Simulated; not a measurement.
# From HSE06 to G0W0: Boron (R-3m, 12 atoms a cell)

Wanted: the gap of Boron (R-3m, 12 atoms a cell) with a many-body correction, and the time that it takes.

Method: HSE06, then G0W0 on it, plane waves, PAW, in the unnamed code.

### Step 1. The starting structure

Symmetry: R-3m, No. 166, trigonal system. The conventional cell has a = 4.918 Å, b = 4.918 Å, c = 12.581 Å, α = 90.00°, β = 90.00°, γ = 120.00°. B has 6 B at 1.67 to 1.81 Å nearest. B has 5 B at 1.79 to 1.81 Å nearest.

As a file:

```cif
data_structure
_symmetry_space_group_name_H-M 'R-3m:H'
_symmetry_Int_Tables_number 166
_cell_length_a 4.9179
_cell_length_b 4.9179
_cell_length_c 12.5805
_cell_angle_alpha 90.000
_cell_angle_beta 90.000
_cell_angle_gamma 120.000
_cell_volume 263.50
loop_
_atom_site_label
_atom_site_type_symbol
_atom_site_symmetry_multiplicity
_atom_site_Wyckoff_symbol
_atom_site_fract_x
_atom_site_fract_y
_atom_site_fract_z
_atom_site_occupancy
B1 B 18 h 0.78553 0.21447 0.22466 1
B2 B 18 h 0.19686 0.80314 0.02432 1
```

The cell and positions come from the Crystallography Open Database and are kept as given unless a step says otherwise. The default PAW set here is soft_2. Its files were made with PBE.

### Step 2. The starting point: HSE06

HSE06 mixes in a quarter of exact exchange at short range.

This step: DFT, HSE06, plane waves, PAW.

Contents of input.yaml:

```yaml
crystal:
  lattice:
    - [2.45895, 1.4196754444, 4.1935]
    - [-2.45895, 1.4196754444, 4.1935]
    - [0.0, -2.8393508888, 4.1935]
  atoms:
    - { symbol: B, position: [0.01019, 0.65361, 0.01019] }
    - { symbol: B, position: [0.01019, 0.01019, 0.65361] }
    - { symbol: B, position: [0.65361, 0.01019, 0.01019] }
    - { symbol: B, position: [0.98981, 0.34639, 0.98981] }
    - { symbol: B, position: [0.34639, 0.98981, 0.98981] }
    - { symbol: B, position: [0.98981, 0.98981, 0.34639] }
    - { symbol: B, position: [0.22118, 0.6306, 0.22118] }
    - { symbol: B, position: [0.22118, 0.22118, 0.6306] }
    - { symbol: B, position: [0.6306, 0.22118, 0.22118] }
    - { symbol: B, position: [0.77882, 0.3694, 0.77882] }
    - { symbol: B, position: [0.3694, 0.77882, 0.77882] }
    - { symbol: B, position: [0.77882, 0.77882, 0.3694] }
kpoints:
  mp_grid: { grid: [4, 4, 4] }
  band_path:
    path:
      - [0.0, 0.0, 0.0]
      - [0.5, 0.5, 0.5]
      - [0.7569262561, 0.2430737439, 0.5]
      - [0.5, -0.2430737439, 0.2430737439]
      - [0.5, 0.0, 0.0]
      - [0.371536872, -0.371536872, 0.0]
      - [0.628463128, 0.0, 0.371536872]
      - [0.5, 0.0, 0.5]
      - [0.1, 0.1, 0.1]
    npoints: 1
hamiltonian:
  xc: hse06
scf:
  occupations: { method: fixed }
  n_extra_bands: 8
output:
  forces: true
  stress: true
  eigenvalues: true
```

Started as:

```sh
$ dft run input.yaml --threads 3 --pin off --max-ram 64512MiB --backend cuda --events-out ev --progress --plain --runs-dir out --devices 1 --max-vram 24GiB  # rebuilt from the run's record
```

Numbers of over 12 decimals in the logs are rounded to 6 here.

Log:

```text
Warning: output.stress: scf.convergence.dr2_threshold = 1e-7 eV (the SCF's general default) is looser than the 1.2e-9 eV advised for a printed stress (1e-10 eV for each atom of the cell: 12). What an SCF threshold leaves in a stress goes as its square root, and in the free energy as the threshold itself, and one threshold admits the most on a small cell: [figures from the program's tests cut] Set scf.convergence.dr2_threshold to 1.2e-9 eV or tighter. The threshold is an SCF's pass mark: one that does not reach it within its budget of iterations ends unconverged, or closes short of it on a stop that the run arms, and scf.convergence.dr2_threshold's page says what that costs each kind of run
Warning: output.stress: scf.exx.energy_threshold = 1e-6 eV is looser than the 1.2e-7 eV advised for a stress under a hybrid functional (1e-8 eV for each atom of the cell: 12). Every SCF of the exchange loop can meet its threshold on dr2 while the loop round them stops early: no threshold on dr2 bounds what that leaves in the stress. Set scf.exx.energy_threshold to 1.2e-7 eV or tighter. The threshold is the loop's pass mark: a loop that does not reach it within its budget of cycles ends unconverged, and scf.exx.energy_threshold's page has the law
scf.n_extra_bands = 8 over 18 filled bands (N_el = 36.0): the run solves 26 bands
GPUs: using 1 of 1 available (devices: 1).
Engine: dft, x86_64-unknown-linux-gnu
Pseudopotentials: kind: paw
Pseudopotential: B, paw, valence charge 3, recommended cutoff 420 eV (normal), B.paw
Functional definition: HSE06
  parameter a = 0.25
  parameter omega = 0.11/bohr
  exchange = pbe_x - a*pbe_x_sr(omega) + a*exact_x_sr(omega)
  correlation = pbe_c
davidson cushion auto → on  (no smearing: the cushion is to keep the highest requested band from converging to the state above it; pin scf.eigensolver.cushion to override)
device memory: the entry about to start is reckoned to put 0.9 GiB on a device that reports 77.4 GiB free (of which the cap on the GPU budget leaves the run 24.0 GiB)
GPU FFT provider: cuFFT
GPU libraries: cuBLAS 13.8.1, cuFFT 12.4.0, cuSOLVER 12.3.2
Crystal: 12 atoms, lattice volume = 87.835 Å³
Basis set: ecut = 420 eV, 1731 PW (Γ), exchange–correlation on 72×72×72 points (8 copies of the dense FFT grid, shifted against one another)
Bands: 26, of which v1, the nominal top of the filled ones, is band 18 counted from 1 (17 counted from 0)
Symmetry: 12 space group operations
Space group: R-3m (ITA 166), of the structure as read, at distance tolerance 4.4e-5 Å
k-points: 13 of 64
Non-local potential: B, projectors of the file, l = 0: 2, l = 1: 2, l = 2: 1
PAW form: soft (Blöchl's): semilocal exchange-correlation on the pseudo side does not see the compensation charge
PAW frozen core: B, regenerated for the run's functional, and the local potential with it (the file was generated under x = pbe(κ = 0.804, μ = 0.219515), c = pbe(β = 0.066725))
PAW one-centre angular grid: B, 110 points (default); XC on 64 Gauss nodes
Initial density: superposition of atomic densities (neutral atoms: chi_scale 0, normalization atom), corrected by the library's trained network
Initial wavefunctions: pseudopotential atomic-orbital guess
GPU buffer pool allocated for 46656 grid points (all kernels)
GPU transforms: local potential and band sums: pruned to the plane-wave sphere, on 36×36×36
Functional: x = pbe(κ = 0.804, μ = 0.219515), c = pbe(β = 0.066725), warm-up for x = pbe(κ = 0.804, μ = 0.219515) + 0.25 (exact − pbe) at short range (hse, ω = 0.207870 Å⁻¹), c = pbe(β = 0.066725); HSE06 as pw.x's `hse` composes it (authors' and Libxc's form: `xc: wpbeh`)
SCF iter   1: F=—  HF=-1870.943525 eV  |F-HF|=—  |Δ(HF+E_count)|=         —  Δρ=6.64e-3  dr2=3.56e-2  ethr=1.77e-3  ⟨swp⟩=6.5  Hψ=1824  notcnv=0
preconditioner: auto → none  [insulator: Δε(μ)=1.492 eV  Ē_g=11.014 eV  n_scr=14 (ndim 8)  ℏωp=23.8 eV  f_vac=0.000]
SCF iter   2: F=—  HF=-1870.934703 eV  |F-HF|=—  |Δ(HF+E_count)|=   8.82e-3  Δρ=2.87e-3  dr2=4.34e-3  ethr=9.88e-5  ⟨swp⟩=3.4  Hψ=868  notcnv=0
SCF iter   3: F=—  HF=-1870.934912 eV  |F-HF|=—  |Δ(HF+E_count)|=   2.09e-4  Δρ=6.90e-4  dr2=5.50e-4  ethr=1.21e-5  ⟨swp⟩=3.2  Hψ=914  notcnv=0
iter 4 solved again at ethr=1.21e-7 eV; its pass at ethr=1.53e-6 eV (dr2=4.35e-5 eV) is discarded
SCF iter   4: F=-1870.934873 eV  HF=-1870.934873 eV  |F-HF|=4.16e-7  |Δ(HF+E_count)|=   3.90e-5  Δρ=2.81e-4  dr2=4.39e-5  ethr=1.21e-7  ⟨swp⟩=2.5  Hψ=1745  notcnv=0
SCF 1 stopped early in 4 iterations: F = -1870.934873 eV  dr2 = 4.39e-5
  greatest PAW one-centre occupation: 0.547 electrons in one spin orbital (limit 2), on the B atom at site 4 (counted from 0), in its partial waves of l = 0
device memory: the entry about to start is reckoned to put 1.3 GiB (of the 1.4 GiB reckoned in all, the device holds 0.1 GiB already) on a device that reports 76.5 GiB free (of which the cap on the GPU budget leaves the run 23.9 GiB)
GPU FFT provider: cuFFT
GPU libraries: cuBLAS 13.8.1, cuFFT 12.4.0, cuSOLVER 12.3.2
Initial density: handed on by an earlier stage of this run
Initial wavefunctions: those handed on with the density
GPU buffer pool allocated for 46656 grid points (all kernels)
GPU transforms: local potential and band sums: pruned to the plane-wave sphere, on 36×36×36
Functional: x = pbe(κ = 0.804, μ = 0.219515) + 0.25 (exact − pbe) at short range (hse, ω = 0.207870 Å⁻¹), c = pbe(β = 0.066725); HSE06 as pw.x's `hse` composes it (authors' and Libxc's form: `xc: wpbeh`)
Exchange kernel: α = 0.2500, screened, ω = 0.2079 Å⁻¹, Wigner–Seitz truncation, v(0) = 1043.9476 eV·Å³, q-mesh 4×4×4, nearest image of the exchange supercell L = 19.67 Å, pair-density grid 20×20×20, without the augmentation charges, whose exchange is taken in its separable form by FFT convolution over the k-point mesh (sized by the pseudopotential files, 27×27×30 at the most), smooth part of the exact exchange by density-matrix convolution in up to 1.37 GiB of GPU memory as planned if the GPU has room (build and FFT work areas not counted)
Frozen-core exchange: fock
SCF iter   1: F=—  HF=-1872.244486 eV  |F-HF|=—  |Δ(HF+E_count)|=         —  Δρ=5.04e-3  dr2=1.61e-2  ethr=1.22e-6  ⟨swp⟩=7.5  Hψ=1882  notcnv=0
preconditioner: auto → none  [insulator: Δε(μ)=1.963 eV  Ē_g=12.688 eV  n_scr=14 (ndim 8)  ℏωp=23.8 eV  f_vac=0.000]
SCF iter   2: F=—  HF=-1872.238008 eV  |F-HF|=—  |Δ(HF+E_count)|=   6.48e-3  Δρ=2.21e-3  dr2=2.91e-3  ethr=1.22e-6  ⟨swp⟩=4.8  Hψ=1309  notcnv=0
SCF iter   3: F=—  HF=-1872.244862 eV  |F-HF|=—  |Δ(HF+E_count)|=   6.85e-3  Δρ=1.01e-3  dr2=7.84e-4  ethr=1.22e-6  ⟨swp⟩=4.4  Hψ=1203  notcnv=0
SCF iter   4: F=—  HF=-1872.244551 eV  |F-HF|=—  |Δ(HF+E_count)|=   3.10e-4  Δρ=1.29e-4  dr2=2.17e-5  ethr=1.22e-6  ⟨swp⟩=3.2  Hψ=981  notcnv=0
SCF iter   5: F=—  HF=-1872.244663 eV  |F-HF|=—  |Δ(HF+E_count)|=   1.12e-4  Δρ=9.56e-5  dr2=1.10e-5  ethr=2.39e-8  ⟨swp⟩=4.7  Hψ=1202  notcnv=0
SCF iter   6: F=-1872.244659 eV  HF=-1872.244660 eV  |F-HF|=6.99e-7  |Δ(HF+E_count)|=   3.72e-6  Δρ=1.97e-5  dr2=1.15e-6  ethr=2.39e-8  ⟨swp⟩=3.0  Hψ=994  notcnv=0
SCF 2 stopped early in 6 iterations: F = -1872.244659 eV  dr2 = 1.15e-6
  Residual-converged pass: ⟨swp⟩=3.8  Hψ=901  notcnv=0  max |occ|·‖R‖ = 6.6e-6 eV (tolerance 6.7e-6 eV)  dr2=1.16e-6  dr2_onsite=1.38e-8  max |Δocc| = 0.0e0
  greatest PAW one-centre occupation: 0.548 electrons in one spin orbital (limit 2), on the B atom at site 2 (counted from 0), in its partial waves of l = 0
hybrid outer 1: dexx = +8.845e-3 eV, tail = 1.15e-5 eV
GPU FFT provider: cuFFT
GPU libraries: cuBLAS 13.8.1, cuFFT 12.4.0, cuSOLVER 12.3.2
GPU buffer pool allocated for 46656 grid points (all kernels)
GPU transforms: local potential and band sums: pruned to the plane-wave sphere, on 36×36×36
Exchange kernel: α = 0.2500, screened, ω = 0.2079 Å⁻¹, Wigner–Seitz truncation, v(0) = 1043.9476 eV·Å³, q-mesh 4×4×4, nearest image of the exchange supercell L = 19.67 Å, pair-density grid 20×20×20, without the augmentation charges, whose exchange is taken in its separable form by FFT convolution over the k-point mesh (sized by the pseudopotential files, 27×27×30 at the most), smooth part of the exact exchange by density-matrix convolution in up to 1.37 GiB of GPU memory as planned if the GPU has room (build and FFT work areas not counted)
Frozen-core exchange: fock
SCF iter   1: F=—  HF=-1872.244576 eV  |F-HF|=—  |Δ(HF+E_count)|=         —  Δρ=1.31e-5  dr2=1.48e-7  ethr=1.60e-7  ⟨swp⟩=3.2  Hψ=876  notcnv=0
preconditioner: auto → none  [insulator: Δε(μ)=2.011 eV  Ē_g=12.687 eV  n_scr=14 (ndim 8)  ℏωp=23.8 eV  f_vac=0.000]
SCF iter   2: F=—  HF=-1872.244576 eV  |F-HF|=—  |Δ(HF+E_count)|=   8.83e-8  Δρ=5.72e-6  dr2=1.75e-8  ethr=3.90e-10  ⟨swp⟩=5.0  Hψ=1190  notcnv=0  defer=1
SCF iter   3: F=-1872.244576 eV  HF=-1872.244576 eV  |F-HF|=7.60e-10  |Δ(HF+E_count)|=  7.11e-10  Δρ=2.57e-6  dr2=2.26e-9  ethr=4.25e-11  ⟨swp⟩=3.0  Hψ=867  notcnv=0
SCF 3 converged in 3 iterations: F = -1872.244576 eV  dr2 = 2.26e-9
  Residual-converged pass: ⟨swp⟩=3.0  Hψ=809  notcnv=0  max |occ|·‖R‖ = 1.1e-6 eV (tolerance 1.1e-6 eV)  dr2=2.24e-9  dr2_onsite=4.08e-10  max |Δocc| = 0.0e0
  greatest PAW one-centre occupation: 0.548 electrons in one spin orbital (limit 2), on the B atom at site 4 (counted from 0), in its partial waves of l = 0
hybrid outer 2: dexx = +1.259e-7 eV, tail = 6.99e-9 eV, Δε = 1.17e-3 eV (about 3.12e-5 eV left of the loop's levels), ΔF = 2.42e-3 eV/Å (tail 2.68e-4)
device memory: the entry about to start is reckoned to put 0.6 GiB on a device that reports 70.1 GiB free (of which the cap on the GPU budget leaves the run 24.0 GiB)
NSCF: frozen V_eff on 9 k-points, pencils in batches of 32, up to order 116
hybrid SCF converged: 2 outer / 9 inner (+4 warm-up), last move |dexx| = 1.26e-7 eV, tail = 6.99e-9 eV
Stability not checked: this state was not tested for a lower state beside it, because the functional holds exact exchange (a hybrid, or Hartree-Fock), whose exchange loop this test does not read (fock_operator; see scf.lower_state_search)
Free energy (F): -1872.244576 eV
Frozen-core exchange: fock
Harris-Foulkes:  -1872.244576 eV  (|F-HF|=7.60e-10)
Internal energy: -1872.244576 eV  (E = F + TS)
E sigma→0 (E₀):  -1872.244576 eV
Fermi energy:    8.657724 eV
--- Per-component energies (eV) ---
  E_band       = 50.376605
  E_kinetic    = 593.239085
  E_local      = -364.313604  (includes V_loc(G=0)·N_el)
  E_nonlocal   = 132.406676
  E_hartree    = 110.635628
  E_xc         = -318.103416
  E_vxc        = -373.803348  (∫ρ·V_xc dr)
  E_exx        = -64.028927  (= α·E_x^exact, valence–valence)
  E_paw        = -949.951279  (= ΣΔE_a)
  E_vpaw       = -30.365459  (= ΣTr[D̂ρ^β])
  E_aug_tail   = -0.000031  (compensation charges beyond the density's cutoff)
  E_ewald      = -1011.978030
  E_core_change = -0.150678  (= ΣΔE_core)
  E_smearing   = -0.000000  (= −TS)
  E_closure    = -0.000000  (closes the sum)
  Σ components = -1872.244576   (vs F -1872.244576, Δ=0.00e0)
--- Forces (eV/Å), atoms counted from 1 ---
  atom   1  B     -0.14285658     0.08247829     0.15647020
  atom   2  B      0.00000000    -0.16495658     0.15647020
  atom   3  B      0.14285658     0.08247829     0.15647020
  atom   4  B      0.14285658    -0.08247829    -0.15647020
  atom   5  B     -0.14285658    -0.08247829    -0.15647020
  atom   6  B     -0.00000000     0.16495658    -0.15647020
  atom   7  B     -0.21880568     0.12632752    -0.08057478
  atom   8  B     -0.00000000    -0.25265504    -0.08057478
  atom   9  B      0.21880568     0.12632752    -0.08057478
  atom  10  B      0.21880568    -0.12632752     0.08057478
  atom  11  B     -0.21880568    -0.12632752     0.08057478
  atom  12  B      0.00000000     0.25265504     0.08057478
  max |Σ_I F_I| component: 2.78e-17 eV/Å
--- Stress (GPa, compression-positive) ---
       -6.106091      -0.000000      -0.000000
       -0.000000      -6.106091       0.000000
       -0.000000       0.000000      -5.163376
  P = ⅓ Tr σ = -5.7919 GPa (-57.919 kbar)
--- Band table (eV; the first three rows and the last of 13) ---
  k-point 0: bands = [... 14 lower, 7.0865, 7.4622, 7.4622, 8.2606, 10.6686, 14.1892, 14.1892, 14.2685, ... 4 higher]
  k-point 1: bands = [... 14 lower, 5.9285, 6.2847, 6.8179, 7.6870, 11.3182, 12.7154, 13.4357, 14.5405, ... 4 higher]
  k-point 2: bands = [... 14 lower, 5.7122, 6.4250, 6.8023, 7.7249, 11.2004, 12.6764, 13.0865, 14.3178, ... 4 higher]
  k-point 12: bands = [... 14 lower, 5.4021, 6.6211, 6.6211, 8.6577, 11.9785, 12.1529, 12.1529, 14.5957, ... 4 higher]
```

Wall time 18 s (1 × NVIDIA H100 80GB HBM3 (shared by 3 runs) with 3 threads of AMD EPYC 7R13 (Zen 3), shared host); peak memory 1.5 GiB; 39 s of CPU time.

This step gave:

| Property | Result |
| --- | --- |
| gap | 2.011 eV |
| valence top at | T |
| conduction bottom at | Γ |
| least direct gap | 2.403 eV |
| exact-exchange fraction | 0.25 |

Over mesh and listed points the gap is 2.011 eV, from k = (0.500, 0.500, 0.500) to k = Γ. The least direct gap found is 2.403 eV, at k = (0.100, 0.100, 0.100). The program's warnings for this run: stress exchange threshold loose; stress scf threshold loose.

(Continued in part 2 of 2.)

[Paths, hosts, dates, memory and timing lines, banners, echoed tables and standing remarks are left out of the program output.]

[Logs are printed without paths, hosts, clocks, repeated set-up lines and the standing remarks that a program may print on its own settings, such as how far it seeks lower states.]

[Runs of the session that timed out or met a known fault of the program may be left out.]

[Cells called generated may have been cut or substituted from an entry of the Crystallography Open Database or the Materials Project.]

[Hosts, paths, dates, database ids (printed as entryN), source tags and the programs' standing remarks are cut or masked in the printed files.]

[Where an RPA ε∞ is given, it is that of the G0W0 mesh and is not shown converged in it. Names of k-points follow the symmetry that the program found, which can be lower than the space group named. Band edges on a path are those of the sampled points; other points can move an edge, and change direct to indirect where valleys lie close.]

[Hybrid gaps are those of their k-mesh and are not shown converged in it.]
